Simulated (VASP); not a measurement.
# Al2O (Fd-3m) in VASP: further runs, part 2 of 2

VASP 6.6.1.

### Step 3. Relaxation of cell and atoms, PBE (species swapped into the GdPt2 type (Fd-3m, No. 227))

Contents of INCAR:

```
ALGO     = Normal         # electronic algorithm
EDIFF    = 1E-7           # SCF threshold, eV
EDIFFG   = -0.01          # ionic threshold
ENCUT    = 600            # plane-wave cutoff, eV
GGA      = PE             # functional
IBRION   = 2              # ionic algorithm
ISIF     = 3              # what is computed and relaxed
ISMEAR   = 0              # smearing method
LASPH    = T              # aspherical terms in the spheres
LCHARG   = F              # write CHGCAR
LREAL    = F              # projectors in reciprocal space
LWAVE    = F              # write WAVECAR
NELM     = 100            # most SCF steps
NSW      = 100            # ionic steps
PREC     = Accurate       # precision mode
SIGMA    = 0.1            # smearing width, eV
```

Contents of KPOINTS:

```
k-points
0
Gamma
  10 10 10
```

Contents of POSCAR:

```
Al2O
1.0
    0.0000000000      3.6248322484      3.6248322484
    3.6248322484      0.0000000000      3.6248322484
    3.6248322484      3.6248322484      0.0000000000
Al O
4 2
Direct
    0.6250000000      0.1250000000      0.6250000000
    0.6250000000      0.6250000000      0.1250000000
    0.1250000000      0.6250000000      0.6250000000
    0.6250000000      0.6250000000      0.6250000000
    0.0000000000      0.0000000000      0.0000000000
    0.2500000000      0.2500000000      0.2500000000
```

Potentials or basis: VASP PAW PBE potentials, release 64 (Al, O).

On the command line:

```sh
$ cat potpaw_PBE.64/Al/POTCAR potpaw_PBE.64/O/POTCAR > POTCAR
$ mpirun -np 1 vasp_std > vasp.out
```

OUTCAR:

```text
EDIFF = 1E-7
   EDIFFG = -0.01
   ENCUT = 600
   GGA = PE
   IBRION = 2
   ISIF = 3
   ISMEAR = 0
   LASPH = T
   LREAL = F
   NELM = 100
   NSW = 100
   PREC = Accurate

 ion  position               nearest neighbor table
   1  0.625  0.125  0.625-   4 2.56   2 2.56   2 2.56   3 2.56   4 2.56   3 2.56
   2  0.625  0.625  0.125-   4 2.56   1 2.56   3 2.56   4 2.56   1 2.56   3 2.56
   3  0.125  0.625  0.625-   4 2.56   2 2.56   1 2.56   1 2.56   2 2.56   4 2.56
   4  0.625  0.625  0.625-   1 2.56   2 2.56   3 2.56   2 2.56   1 2.56   3 2.56
   5  0.000  0.000  0.000-
   6  0.250  0.250  0.250-

  LATTYP: Found a face centered cubic cell.
 ALAT       =     7.2496644968

  Lattice vectors:

 A1 = (   0.0000000000,   3.6248322484,   3.6248322484)
 A2 = (   3.6248322484,   0.0000000000,   3.6248322484)
 A3 = (   3.6248322484,   3.6248322484,   0.0000000000)

Analysis of symmetry for initial positions (statically):
=====================================================================
 Subroutine PRICEL returns:
 Original cell was already a primitive cell.

 Routine SETGRP: Setting up the symmetry group for a
 face centered cubic supercell.

 Subroutine GETGRP returns: Found 48 space group operations
 (whereof 24 operations were pure point group operations)
 out of a pool of 48 trial point group operations.

The static configuration has the point symmetry T_d .
 The point group associated with its full space group is O_h .

Analysis of symmetry for dynamics (positions and initial velocities):
=====================================================================
 Subroutine PRICEL returns:
 Original cell was already a primitive cell.

 Routine SETGRP: Setting up the symmetry group for a
 face centered cubic supercell.

 Subroutine GETGRP returns: Found 48 space group operations
 (whereof 24 operations were pure point group operations)
 out of a pool of 48 trial point group operations.

[... 190 lines left out ...]
    total drift:                               -0.000000     -0.000000      0.000000

  FREE ENERGIE OF THE ION-ELECTRON SYSTEM (eV)
  ---------------------------------------------------
  free  energy   TOTEN  =       -21.5605207375 eV

  energy  without entropy=      -21.5436790932  energy(sigma->0) =      -21.55209992

--------------------------------------- Ionic step        2  -------------------------------------------

 number of electron      23.9999998 magnetization

 Free energy of the ion-electron system (eV)
  ---------------------------------------------------
  ext. energy  EPLUGINS =         0.00000000
  ---------------------------------------------------
  free energy    TOTEN  =       -21.56060809 eV

  energy without entropy =      -21.54374416  energy(sigma->0) =      -21.55217612

 E-fermi :   4.6855     XC(G=0):  -9.7335

 val. band max:        4.6698313784   @ k =  -0.4000   0.4000   0.1000
 cond. band min:       4.6912898096   @ k =  -0.4000   0.5000   0.1000
 fundamental gap:      0.0214584311
 Fermi energy:         4.6854572924

 k-point     1 :       0.0000    0.0000    0.0000
  band No.  band energies     occupation
      1     -11.6874      2.00000
      2     -11.0972      2.00000
      3      -4.1758      2.00000
      4       0.3950      2.00000
      5       2.0033      2.00000
      6       2.0033      2.00000
[... 433 lines left out ...]
      3      -3.6342      2.00000
      4      -1.7812      2.00000
      5       0.4473      2.00000
      6       0.5169      2.00000
[... 8 lines left out ...]
     15       7.0705      0.00000
     16       7.2279      0.00000

 [... further k-points ...]

------------------------ aborting loop because EDIFF is reached ----------------------------------------

  FORCE on cell =-STRESS in cart. coord.  units (eV):
  Direction    XX          YY          ZZ          XY          YZ          ZX
  --------------------------------------------------------------------------------------
  -------------------------------------------------------------------------------------
  Total        0.0027378      0.0027378      0.0027378      0.0000000      0.0000000     -0.0000000
  in kB        0.0459558      0.0459558      0.0459558      0.0000000      0.0000000     -0.0000000
  external PRESSURE =       0.0459558 kB  Pullay stress =       0.0000000 kB

 VOLUME and BASIS-vectors are now :
 -----------------------------------------------------------------------------
  energy-cutoff  :      600.00
  volume of cell :       95.45
      direct lattice vectors                 reciprocal lattice vectors
    -0.000000000  3.627295005  3.627295005    -0.137843765  0.137843765  0.137843765
     3.627295005  0.000000000  3.627295005     0.137843765 -0.137843765  0.137843765
     3.627295005  3.627295005 -0.000000000     0.137843765  0.137843765 -0.137843765

 POSITION                                       TOTAL-FORCE (eV/Angst)
 -----------------------------------------------------------------------------------
      2.72047      4.53412      2.72047        -0.000000     -0.000000      0.000000
      2.72047      2.72047      4.53412        -0.000000     -0.000000      0.000000
      4.53412      2.72047      2.72047        -0.000000     -0.000000      0.000000
      4.53412      4.53412      4.53412        -0.000000     -0.000000      0.000000
      7.25459      3.62730      3.62730        -0.000000     -0.000000     -0.000000
      1.81365      1.81365      1.81365         0.000000      0.000000      0.000000
 -----------------------------------------------------------------------------------
    total drift:                               -0.000000     -0.000000      0.000000

  FREE ENERGIE OF THE ION-ELECTRON SYSTEM (eV)
  ---------------------------------------------------
  free  energy   TOTEN  =       -21.5606080875 eV

  energy  without entropy=      -21.5437441581  energy(sigma->0) =      -21.55217612

 reached required accuracy - stopping structural energy minimisation
```

OSZICAR:

```text
N       E                     dE             d eps       ncg     rms          rms(c)
DAV:   1     0.841461502182E+02    0.84146E+02   -0.10949E+04  1504   0.142E+03
DAV:   2    -0.156842467527E+02   -0.99830E+02   -0.97665E+02  2032   0.205E+02
DAV:   3    -0.242370023066E+02   -0.85528E+01   -0.83944E+01  1992   0.610E+01
DAV:   4    -0.243721739143E+02   -0.13517E+00   -0.13494E+00  1768   0.875E+00
[... 17 lines left out ...]
DAV:   4    -0.215606130157E+02   -0.93935E-05   -0.24088E-04  1784   0.983E-02    0.172E-02
DAV:   5    -0.215606088363E+02    0.41794E-05   -0.13181E-05  1768   0.253E-02    0.437E-03
DAV:   6    -0.215606082643E+02    0.57202E-06   -0.11187E-06  1808   0.723E-03    0.151E-03
DAV:   7    -0.215606080900E+02    0.17430E-06   -0.45969E-08   776   0.156E-03    0.367E-04
DAV:   8    -0.215606080875E+02    0.24606E-08   -0.12264E-08   752   0.741E-04
   2 F= -.21560608E+02 E0= -.21552176E+02  d E =-.873500E-04
```

CONTCAR:

```text
Al2O
   1.00000000000000
    -0.0000000000000000    3.6272950053715234    3.6272950053715234
     3.6272950053715234    0.0000000000000000    3.6272950053715234
     3.6272950053715234    3.6272950053715234   -0.0000000000000000
  Al              O
     4     2
Direct
     0.6250000000000000    0.1250000000000000    0.6250000000000000
     0.6250000000000000    0.6250000000000000    0.1250000000000000
     0.1250000000000000    0.6250000000000000    0.6250000000000000
     0.6250000000000000    0.6250000000000000    0.6250000000000000
     0.0000000000000000    1.0000000000000000    1.0000000000000000
     0.2500000000000000    0.2500000000000000    0.2500000000000000

  0.00000000E+00  0.00000000E+00  0.00000000E+00
  0.00000000E+00  0.00000000E+00  0.00000000E+00
  0.00000000E+00  0.00000000E+00  0.00000000E+00
  0.00000000E+00  0.00000000E+00  0.00000000E+00
  0.00000000E+00  0.00000000E+00  0.00000000E+00
  0.00000000E+00  0.00000000E+00  0.00000000E+00
```

Run time: 77 s. Hardware: 1 thread of Intel Xeon 6975P-C (Granite Rapids), shared host; peak memory 0.3 GiB.

Results:

```
Free energy                            : -21.5606 eV
Relaxed volume                         : 15.91 Å³/atom
Relaxed cell                           : a = 5.130 Å, b = 5.130 Å, c = 5.130 Å, α = 60.00°, β = 60.00°, γ = 60.00°
Space group after relaxing (to 0.05 Å) : Fd-3m (No. 227)
Energy gained by relaxing              : 0.0 meV/atom
Ionic steps                            : 2
Pressure after relaxing                : 0.0 GPa
Band gap on the k mesh                 : none (metal or under the smearing width)
```

Final structure:
```xyz
6
Lattice="0.0000 3.6273 3.6273 3.6273 0.0000 3.6273 3.6273 3.6273 0.0000" Properties=species:S:1:pos:R:3 pbc="T T T"
Al    2.7205    4.5341    2.7205
Al    2.7205    2.7205    4.5341
Al    4.5341    2.7205    2.7205
Al    4.5341    4.5341    4.5341
O     7.2546    3.6273    3.6273
O     1.8136    1.8136    1.8136
```

Levels at points of the mesh, in eV from the Fermi level:
| k point | band 10 | band 11 | band 12 | band 13 | band 14 | band 15 |
| --- | --- | --- | --- | --- | --- | --- |
| (0.00, 0.00, 0.00) | -2.33 | -0.67 | -0.67 | -0.67 | 1.47 | 1.47 |
| (0.50, 0.00, 0.00) | -1.56 | -0.37 | -0.37 | -0.18 | 1.62 | 1.62 |
| (0.50, 0.50, 0.00) | -1.09 | 0.28 | 0.28 | 0.31 | 0.31 | 3.26 |

### Step 4. Single point, PBE, collinear spin, typed start (species swapped into the GdPt2 type (Fd-3m, No. 227))

Contents of INCAR:

```
ALGO = Normal ; EDIFF = 1E-6
ENCUT = 520 ; GGA = PE
ISIF = 2 ; ISMEAR = 0
ISPIN = 2 ; LASPH = True
LCHARG = False ; LORBIT = 11
LREAL = False ; LWAVE = False
MAGMOM = 0 0 0 0 1 1 ; NBANDS = 25
NELM = 150 ; PREC = Accurate
SIGMA = 0.1
```

Contents of KPOINTS:

```
k-points
0
Gamma
  4 4 4
```

POSCAR is that of step 3.

On the command line:

```sh
$ cat potpaw_PBE.64/Al/POTCAR potpaw_PBE.64/O/POTCAR > POTCAR
$ mpirun -np 1 vasp_std > vasp.out
```

It took 33 s on 1 thread of Intel Xeon 6975P-C (Granite Rapids), shared host; peak memory 0.27 GiB.

Results (log left out):

```yaml
Free_energy: -21.4974 eV
Pressure: 0.2 GPa
Band_gap_on_the_k_mesh: none (metal or under the smearing width)
Net_moment: 0.01 μB per cell
Valence_electrons_inside_the_program's_atomic_spheres: Al 0.80; O 4.72
```

Levels at points of the mesh, in eV from the Fermi level:
Spin up:
```tsv
k point	band 8	band 9	band 10	band 11	band 12	band 13	band 14	band 15	band 16	band 17
(0.00, 0.00, 0.00)	-2.33	-2.33	-2.33	-0.66	-0.66	-0.66	1.48	1.48	1.48	1.77
(0.50, 0.00, 0.00)	-2.70	-2.70	-1.56	-0.36	-0.36	-0.17	1.64	1.64	3.68	4.44
(0.50, 0.50, 0.00)	-1.96	-1.08	-1.08	0.30	0.30	0.32	0.32	3.28	3.28	4.22
```
Spin down:
```csv
k point,band 10,band 11,band 12,band 13,band 14,band 15
"(0.00, 0.00, 0.00)",-2.33,-0.66,-0.66,-0.66,1.49,1.49
"(0.50, 0.00, 0.00)",-1.55,-0.35,-0.35,-0.17,1.64,1.64
"(0.50, 0.50, 0.00)",-1.07,0.30,0.30,0.33,0.33,3.28
```

Caveat: the k mesh is coarse (spacing up to 0.38 Å⁻¹), so the values aren't converged.

### Step 5. Overview

```csv
task,spin,cell,k mesh,cutoff (eV),mesh quality,gap on the mesh (eV),pressure (GPa)
single point,off,"species swapped into the GdPt2 type (Fd-3m, No. 227)",10 × 10 × 10,520,not flagged,none,-0.1
relaxation of cell and atoms,off,"relaxed from: species swapped into the GdPt2 type (Fd-3m, No. 227)",10 × 10 × 10,600,not flagged,none,0.0
single point,"collinear, typed start","species swapped into the GdPt2 type (Fd-3m, No. 227)",4 × 4 × 4,520,coarse,none,0.2
```

Alike in all rows: level PBE; potentials or basis VASP PAW PBE potentials, release 64 (Al, O); smearing gaussian 0.1 eV.

Caveats: some runs use coarse meshes.

Absolute energies hang on the potentials; compare differences alone.
